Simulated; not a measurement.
## Which arrangement of a defect in orthorhombic Pca2_1 HfO2 is lowest?

Calculated with an electronic-structure code (density functional theory, PAW, plane waves); no spin–orbit coupling unless a column names it. Supercell Hf30Ge2O64, charge 0, a = 10.457 Å, b = 10.035 Å, c = 10.083 Å, α = 90.00°, β = 90.00°, γ = 90.00°, the single k point (¼, ¼, ¼) without its symmetry partners. All starts hold the same atoms, so total energies compare directly. Each was relaxed with PBEsol in a fixed cell; other functionals are single points on PBEsol atoms.

Starts (places in fractions of the cell):
- start 1: Ge started on a Hf site and Ge started on a Hf site, 3.50 Å apart on the ideal sites at (0.516, 0.634, 0.624; 0.266, 0.866, 0.624)
- start 2: Ge started on a Hf site and Ge started on a Hf site, 8.83 Å apart on the ideal sites at (0.516, 0.634, 0.624; 0.016, 0.134, 0.124)
- start 3: Ge started on a Hf site and Ge started on a Hf site, 3.45 Å apart on the ideal sites at (0.516, 0.634, 0.624; 0.484, 0.866, 0.374)
- start 4: Ge started on a Hf site and Ge started on a Hf site, 3.39 Å apart on the ideal sites at (0.516, 0.634, 0.624; 0.734, 0.634, 0.374)

Question: Which start is likely to end lowest, and by about how much?

Answer: PBEsol: start 1, by 0.37 eV over the next; HSE06: start 1, by 0.44 eV over the next.

```csv
start,PBEsol energy above the lowest (eV),HSE06 energy above the lowest (eV),"moment (μB; PBEsol, HSE06)",nearest atoms at the end (Å)
start 1,0.00,0.00,0 (no spin),"O 1.86, O 1.88, O 1.89, O 1.95"
start 2,0.50,0.61,0 (no spin),"O 1.87, O 1.89, O 1.96, O 1.96"
start 3,0.57,0.71,0 (no spin),"O 1.87, O 1.92, O 1.92, O 1.97"
start 4,0.37,0.44,0 (no spin),"O 1.85, O 1.88, O 1.93, O 1.94"
```

The functionals agree on the lowest. By HSE06 the Boltzmann weight of the second against the lowest is about 0.006 at 1000 K, before site counts and vibrations. By HSE06, against the pair started farthest apart (start 2), the nearest (start 4) lies 0.17 eV lower, and the lowest (start 1) binds by 0.61 eV; the far pair isn't yet free of its partner and images.

Nearest atoms count from the first placed atom, else from the first vacant site. Each end is a point of small forces, not tested as a minimum, and a lower structure may exist that no start reached.

Time and hardware: 8 timed runs behind this (inputs of 96 atoms) took 8 to 50 s of wall time each (median 29 s), on one NVIDIA GB200 GPU, with 8 threads of Arm Neoverse V2. For example: PBEsol relaxation (2 runs), 8.5 to 9.9 s each; HSE06 single point (4 runs), 48 to 50 s each. Launch command: `dft run in.yaml --threads 8 --pin off --max-ram 118750MiB --runs-dir r --events-out ev --progress --plain --backend cuda --devices 0, --max-vram 170GiB`. The times give a sense of scale, and aren't a controlled comparison. The hosts were shared, and the program was a development build.
